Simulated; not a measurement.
The elements of this relaxed trial crystal are hidden behind letters.

```
lattice vectors (Å)
   1.5808   -5.6143    0.0000
   1.5808    5.6143    0.0000
   0.0000    0.0000    5.0051
fractional positions
X 0.4065 0.5935 0.9990
X 0.5935 0.4065 0.4990
Z 0.0694 0.9306 0.1174
Z 0.9306 0.0694 0.6174
Z 0.2020 0.7980 0.8006
Z 0.7980 0.2020 0.3006
```

Method: DFT PBE, scalar-relativistic, plane waves, PAW. Plane waves to 420 eV, a 10×10×6 mesh through Γ for the 6-atom cell and 0.10 eV Gaussian smearing; no spin polarisation.

```
Space group                                : Cmc2_1 (No. 36)
Conventional cell                          : a = 3.162 Å, b = 11.229 Å, c = 5.005 Å
Volume per atom                            : 14.81 Å³
Density                                    : 5.90 g/cm³
Energy over the elements                   : −0.55 eV/atom
Gap on the 10×10×6 mesh of the 6-atom cell : 0 eV (a metal)
```

Energies are uncorrected and count from the elements' standard states at the same level.

Problem. X is a d-block element of period 5 and Z is a p-block element of period 3. Which elements are they?

Solution. X = Mo, Z = P, so the formula is MoP2. Density times volume gives a mean mass of 5.90 × 14.81/1.6605 = 52.6 u per atom, and this set has 52.6 u. Among the elements that the hints allow, noble gases aside, only these give it. Mo is surrounded by 7 P at 2.49–2.50 Å; P on its first site is surrounded by 1 P at 2.17 Å and 4 Mo at 2.49 Å; P on its second site is surrounded by 1 P at 2.17 Å and 3 Mo at 2.50 Å.

A later test with randomly moved atoms came back to the same energy, though modes that don't fit the test's cell weren't probed.

Wall-clock times with 6 atoms in the input, where recorded: PBE single point, 35 s; PBE cell relaxation (2 runs), 38 s to 2 min each. They ran on one thread of Intel Xeon at 2.7 GHz. Launch command: `dft run input.yaml --threads 1 --pin off --max-ram 2560MiB --backend cpu --events-out ev --progress --plain --runs-dir out`. Each time covers all that its run computed. The hosts were shared with other jobs. The program was a development build.
